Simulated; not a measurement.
# CaNi2P2, a known structure type with other elements, at an estimated volume

```yaml
crystal:
  lattice:
    - [0.00000, 3.78365, 0.00000]
    - [3.78365, 0.00000, 0.00000]
    - [1.89183, 1.89183, -4.90010]
  atoms:
    - { symbol: P, position: [0.36430, 0.36430, 0.27140] }
    - { symbol: P, position: [0.63570, 0.63570, 0.72860] }
    - { symbol: Ni, position: [0.75000, 0.25000, 0.50000] }
    - { symbol: Ni, position: [0.25000, 0.75000, 0.50000] }
    - { symbol: Ca, position: [0.00000, 0.00000, 0.00000] }
```

Single point with r2SCAN, collinear spin. Cutoff 500 eV, PAW datasets, 6×6×6 Γ-centred k mesh, fermi-dirac filling (width 0.1 eV).

The state carries no moments; the state need not be the lowest.

- Charges: Bader charges in e: Ca +1.38, Ni +0.02, P -0.71. In the mean Ca gives up most and P takes most.
- Formation energy: -0.88 eV an atom against the elements' usual phases (free molecules for gases, crystals otherwise, with no correction for O₂ or N₂), so it is bound against them; other compounds may still compete. Relaxing would lower it.
- Stress: The pressure is 6.5 GPa (compression positive), so with the atoms held at these fractions the cell would first expand; the forces are large, so a full relaxation may end otherwise. The principal stresses 1.6, 9.0, 9.0 GPa differ, so its shape would change too.
- Electronic structure: It is a metal, with about 2.6 states/eV a cell as the mean within 0.25 eV of the Fermi level, mostly Ni d (50 %) and P p (33 %).

Origin: a known structure type with other elements, at an estimated volume, so it need not be a known compound.

Cost: the run behind this (5 atoms in its input) took 3.7 min of wall time on one thread (processor not recorded). The program was a development build.
